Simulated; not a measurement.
## Run, LaSb2

The input, for the program (plane waves, PAW):

```yaml
crystal:
  lattice:
    - [6.39039, 0.0, 0.0]
    - [-3.195195, 5.534244, 0.0]
    - [0.0, 0.0, 8.3479]
  atoms:
    - { symbol: La, position: [0.3333, 0.6667, 0.25] }
    - { symbol: La, position: [0.6666, 0.3333, 0.75] }
    - { symbol: Sb, position: [0.0, 0.0, 0.0] }
    - { symbol: Sb, position: [0.0, 0.0, 0.5] }
    - { symbol: Sb, position: [0.6667, 0.3333, 0.25] }
    - { symbol: Sb, position: [0.3334, 0.6667, 0.75] }
  symmetry: { tolerance: 0.0003 }
kpoints:
  mp_grid: { grid: [6, 6, 4], shift: [0, 0, 0] }
  band_path:
    path:
      - [0.0, 0.0, 0.0]
      - [0.49999987, 1.8e-07, 0.0]
      - [0.33333324, 0.3333336, 0.0]
      - [0.0, 0.0, 0.0]
      - [0.0, 0.0, 0.5]
      - [0.49999987, 1.8e-07, 0.5]
      - [0.33333324, 0.3333336, 0.5]
      - [0.0, 0.0, 0.5]
      - [0.49999987, 1.8e-07, 0.5]
      - [0.49999987, 1.8e-07, 0.0]
      - [0.33333324, 0.3333336, 0.5]
    npoints: 6
magnetization:
  spin_polarized: false
scf:
  occupations: { method: gaussian, width: 0.1256 }
  lower_state_search: "off"
  max_iter: 200
hamiltonian:
  pseudopotentials: { kind: paw }
  xc: pbe
basis:
  ecutwfc: 420
  fft_grid_basis: typed
output:
  forces: true
  stress: true
  eigenvalues: true
  bader: true
  populations: true
  elf: true
  write_potential: true
  volumetric_format: npy
  dos:
    e_range: [-12, 8]
    de: 0.05
    projected: { site_lists: { La: [La], Sb: [Sb] } }
checkpoint:
  read: saved_state
```

The saved state is an earlier solution for the same cell, perhaps on another mesh. 

Excerpt of what it printed:

```
Free energy (F): -38436.9205 eV
Harris-Foulkes:  -38436.9205 eV  (|F-HF|=3.51e-8)
Internal energy: -38436.8407 eV  (E = F + TS)
E sigma→0 (E₀):  -38436.8806 eV
Entropy (-TS):   -0.0798 eV (-13.300 meV/atom)
Fermi energy:    5.4305 eV
--- Per-component energies (eV) ---
  E_band       = -1128.6949
  E_kinetic    = 1176.4066
  E_local      = -8600.4118  (includes V_loc(G=0)·N_el)
  E_nonlocal   = 1641.1799
  E_hartree    = 3706.9904
  E_xc         = -813.6690
  E_vxc        = -654.7567  (∫ρ·V_xc dr)
  E_paw        = -29135.0474  (= ΣΔE_a)
  E_vpaw       = -2105.0963  (= ΣTr[D̂ρ^β])
  E_aug_tail   =  0.0000  (compensation charges beyond the density's cutoff)
  E_ewald      = -6412.2893
  E_smearing   = -0.0798  (= −TS)
--- Stress (GPa, compression-positive) ---
       -9.0777       0.0000       0.0000
        0.0000      -9.0777       0.0000
        0.0000       0.0000      -8.9083
  P = ⅓ Tr σ = -9.0212 GPa (-90.212 kbar)
--- Löwdin populations: 6 sites ---
  site symbol       q [e]
     0     La     10.3039
     1     La     10.3039
     2     Sb     15.2301
     3     Sb     15.2301
     4     Sb     15.3940
     5     Sb     15.3940
  spilling = 0.0018 (of n_electrons = 82.0000)
```

Origin: a known structure type with other elements, at an estimated volume, so it need not be a known compound. Caveats: many states at the Fermi level without spin polarisation, so a magnetic state may lie lower; f levels without a U or exact exchange are poorly placed.

Run time: the run behind this (6 atoms in its input) took 52 s of wall time on one thread (processor not recorded). The program was a development build.
